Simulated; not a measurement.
Is this CaF2 structure stable?

The cell was relaxed from a distorted copy of a database structure.

Level of theory: DFT PBE, scalar-relativistic, plane waves, PAW. Cutoff 420 eV, Γ-centred 8×8×8 mesh (3-atom cell), Gaussian smearing of 0.02 eV, no spin polarisation.

```
Ca F
1.0
     0.00000    2.75567    2.75567
     2.75567    0.00000    2.75567
     2.75567    2.75567    0.00000
Ca F
1 2
Direct
  0.00000 0.00000 0.00000
  0.75000 0.75000 0.75000
  0.25000 0.25000 0.25000
```

Formation energies are uncorrected and refer to the elements' standard structures at the same level (F₂ as a molecule).

**Question.** These tests were run: energy against the elements; phonons on a 2×2×2 q mesh. What do they show?

**Answer.**

```csv
test,result
energy against the elements,−3.921 eV/atom
phonons on a 2×2×2 q mesh,no imaginary mode on the mesh
```

It fails none of these tests. Competing phases weren't compared here.

The run for the phonons used an 8×8×8 k mesh.

Cost: 4 of the runs behind this needed 4 s to 2.4 min of wall time each, on one thread of Intel Xeon at 2.5 GHz (Skylake/Cascade Lake). The hosts were shared, so the times are rough. The program was a development build.
